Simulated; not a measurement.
Structures of CsMn: which is lowest?

Plane-wave DFT with scalar-relativistic PAW potentials, cutoff 420 eV, Γ-centred meshes chosen by cell and gap, Gaussian smearing with energies taken to zero width. Every cell was relaxed (cell and atoms) in a run of its own, within the symmetry of its start. Functional: PBE.

Relaxed structures (starts from databases or built by putting these elements on another compound's sites):
A. Pm-3m, 2 atoms in the computed cell, a = 4.569 Å; sites (symmetry × multiplicity) Cs m-3m × 1, Mn m-3m × 1; start: built
B. P6_3/mmc, 4 atoms in the computed cell, a = 3.991 Å, c = 12.380 Å; sites (symmetry × multiplicity) Cs -3m. × 2, Mn -6m2 × 2; start: built
C. P2_13, 8 atoms in the computed cell, a = 7.248 Å; sites (symmetry × multiplicity) Cs .3. × 4, Mn .3. × 4; start: built

Question: Rank them by energy. Could pressure change the order?

Answer:
| structure | group | E − E(lowest) (meV/atom) | V (Å³/atom) | gap on mesh (eV) |
| --- | --- | --- | --- | --- |
| A | Pm-3m | 0.0 | 47.70 | 0.00 |
| C | P2_13 | 45 | 47.59 | 0.00 |
| B | P6_3/mmc | 91 | 42.69 | 0.00 |

A is lowest, 45 meV/atom under C. B is denser by 5.01 Å³/atom, so pressure favours it: ΔE/ΔV, with ΔE in eV and 1 eV/Å³ = 160.2 GPa, gives about 2.9 GPa for equal enthalpy if both cells were rigid, a rough figure since the two compress differently. Other structures may lie lower than all of these, and vibrations aren't counted.

Spin-orbit coupling is left out, which matters for the bands of heavy elements. Only parallel moments were tried here. Magnetic cells started from one order each; another order can shift an energy by tens of meV per atom.

Timing: 3 timed runs behind this (PBE cell relaxation; inputs of 2 to 8 atoms) took 42 s to 5.8 min of wall time each, on one thread of Arm Neoverse V1 or Intel Xeon 6975P-C (Granite Rapids). Launch command: `dft run input.yaml --threads 1 --pin off --max-ram 2560MiB --backend cpu --events-out ev --progress --plain --runs-dir out`. The hosts were shared with other jobs. The program was a development build.
